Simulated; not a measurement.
# MnPOs: input and output

input.yaml

```yaml
crystal:
  lattice:
    - [6.077464, -0.092145, 0.091725]
    - [-0.053958, 3.604027, -0.008154]
    - [0.103375, -0.015693, 6.718715]
  atoms:
    - { symbol: Os, position: [0.160884, 0.209577, 0.435686] }
    - { symbol: Os, position: [0.349967, 0.736159, 0.911287] }
    - { symbol: Os, position: [0.663168, 0.217929, 0.06739] }
    - { symbol: Os, position: [0.845029, 0.773482, 0.563268] }
    - { symbol: Mn, position: [0.029377, 0.247933, 0.852385] }
    - { symbol: Mn, position: [0.469376, 0.785138, 0.343594] }
    - { symbol: Mn, position: [0.523704, 0.289148, 0.660852] }
    - { symbol: Mn, position: [0.975877, 0.754739, 0.154862] }
    - { symbol: P, position: [0.77619, 0.222161, 0.371486] }
    - { symbol: P, position: [0.730576, 0.74464, 0.87391] }
    - { symbol: P, position: [0.274502, 0.264834, 0.123087] }
    - { symbol: P, position: [0.213773, 0.747393, 0.632679] }
kpoints:
  mp_grid: { grid: [3, 5, 3], shift: [0.0, 0.0, 0.0] }
magnetization:
  spin_polarized: false
scf:
  occupations: { method: gaussian, width: 0.0302 }
  lower_state_search: "off"
  max_iter: 200
hamiltonian:
  pseudopotentials: { kind: paw }
  xc: { exchange: r2scan, correlation: pbesol }
basis:
  ecutwfc: 500
  fft_grid_basis: typed
output:
  forces: true
  stress: true
  eigenvalues: true
  bader: true
  populations: true
  elf: true
  write_potential: true
  volumetric_format: npy
  dos:
    e_range: [-12, 8]
    de: 0.05
    projected: { site_lists: { Mn: [Mn], Os: [Os], P: [P] } }
checkpoint:
  read: saved_state
```

The run starts from an earlier solution of this cell. 

Output (shortened):

```
Pseudopotentials: kind: paw
Pseudopotential: Os, paw, valence charge 16, recommended cutoff 500 eV (meta_gga), Os.paw
Pseudopotential: Mn, paw, valence charge 15, recommended cutoff 500 eV (meta_gga), Mn.paw
Pseudopotential: P, paw, valence charge 5, recommended cutoff 500 eV (meta_gga), P.paw
Functional definition: unnamed
  exchange = r2scan_x
  correlation = pbe_c(beta = 0.046)
Crystal: 12 atoms, lattice volume = 147.094 Å³
Basis set: ecut = 500 eV, 3725 PW (Γ), exchange–correlation on 180×108×200 points (64 copies of the dense FFT grid, shifted against one another)
Bands: 87, of which v1, the nominal top of the filled ones, is band 72 counted from 1 (71 counted from 0)
Symmetry: 1 space group operations
Space group: P1 (ITA 1), of the structure as read, at distance tolerance 5.3e-5 Å
k-points: 23 of 45 (time reversal used)
Initial density: read from a saved state, or passed on in memory by an earlier SCF of this step, an earlier step, the calling program or the single point that the run made first
Functional: x = r2scan, c = pbesol(β = 0.046); τ floored in thin density (d = 2e-4 eV/Å³)
SCF iter   1: F=-64317.2568 eV  Δρ=6.85e-3  dr2=7.06e-3  dr2_τ=1.35e-2
SCF iter   2: F=-64317.2309 eV  Δρ=5.72e-3  dr2=3.69e-2  dr2_τ=3.75e-3  recentre
SCF iter   3: F=-64317.2330 eV  Δρ=6.05e-3  dr2=3.43e-2  dr2_τ=5.23e-3
SCF iter   4: F=-64317.2611 eV  Δρ=3.09e-3  dr2=3.71e-3  dr2_τ=2.25e-3
SCF iter   5: F=-64317.2608 eV  Δρ=1.54e-3  dr2=4.24e-3  dr2_τ=1.54e-4
SCF iter   6: F=-64317.2647 eV  Δρ=3.39e-4  dr2=5.53e-5  dr2_τ=1.08e-5
SCF iter   7: F=-64317.2646 eV  Δρ=2.93e-4  dr2=1.34e-4  dr2_τ=3.53e-6
SCF iter   8: F=-64317.2646 eV  Δρ=2.68e-4  dr2=1.39e-4  dr2_τ=5.05e-6
SCF iter   9: F=-64317.2647 eV  Δρ=1.24e-4  dr2=2.56e-5  dr2_τ=6.69e-7
SCF iter  10: F=-64317.2647 eV  Δρ=4.81e-5  dr2=2.91e-6  dr2_τ=1.06e-7
SCF iter  11: F=-64317.2647 eV  Δρ=3.22e-5  dr2=2.04e-6  dr2_τ=1.01e-7
SCF iter  12: F=-64317.2647 eV  Δρ=2.04e-5  dr2=7.47e-7  dr2_τ=1.18e-8
SCF iter  13: F=-64317.2647 eV  Δρ=2.41e-5  dr2=1.06e-6  dr2_τ=1.24e-8
SCF iter  14: F=-64317.2647 eV  Δρ=1.08e-5  dr2=2.00e-7  dr2_τ=3.92e-9
SCF iter  15: F=-64317.2647 eV  Δρ=1.27e-5  dr2=3.41e-7  dr2_τ=3.27e-9
SCF iter  16: F=-64317.2647 eV  Δρ=2.18e-6  dr2=6.23e-9  dr2_τ=3.99e-10
Free energy (F): -64317.2647 eV
Harris-Foulkes:  -64317.2647 eV  (|F-HF|=1.86e-9)
Internal energy: -64317.2606 eV  (E = F + TS)
E sigma→0 (E₀):  -64317.2627 eV
Entropy (-TS):   -0.0042 eV (-0.349 meV/atom)
Fermi energy:    20.3948 eV
--- Stress (GPa, compression-positive) ---
        6.3403       3.5417      -1.5728
        3.5417      21.5763      -5.9302
       -1.5728      -5.9302      17.1247
  P = ⅓ Tr σ = 15.0137 GPa (150.137 kbar)
--- Löwdin populations: 12 sites ---
  site symbol       q [e]
     0     Os     15.8586
     1     Os     15.8747
     2     Os     15.8711
     3     Os     15.8804
     4     Mn     14.6500
     5     Mn     14.6346
     6     Mn     14.6363
     7     Mn     14.6387
     8      P      4.9947
     9      P      4.9846
    10      P      5.0675
    11      P      4.9372
  spilling = 0.0137 (of n_electrons = 144.0000)
--- Bader charges: 12 sites ---
  site symbol  charge [e]  shift [e]
     0     Os     -0.2896     0.0003
     1     Os     -0.4086     0.0081
     2     Os     -0.3248     0.0002
     3     Os     -0.3207     0.0027
     4     Mn      0.6732     0.0028
     5     Mn      0.6736     0.0025
     6     Mn      0.6807     0.0024
     7     Mn      0.6800     0.0024
     8      P     -0.3517     0.0054
     9      P     -0.3394     0.0022
    10      P     -0.5125     0.0025
    11      P     -0.1602     0.0113
```

Origin: a cell with some sites substituted, so it need not be a known compound. Caveats: no spin polarisation, so a magnetic state may lie lower; the k mesh is coarse if the cell is a metal; atoms or cell far from equilibrium.

The run behind this (12 atoms in its input) took 6.5 min of wall time on one thread (processor not recorded). The program was a development build.
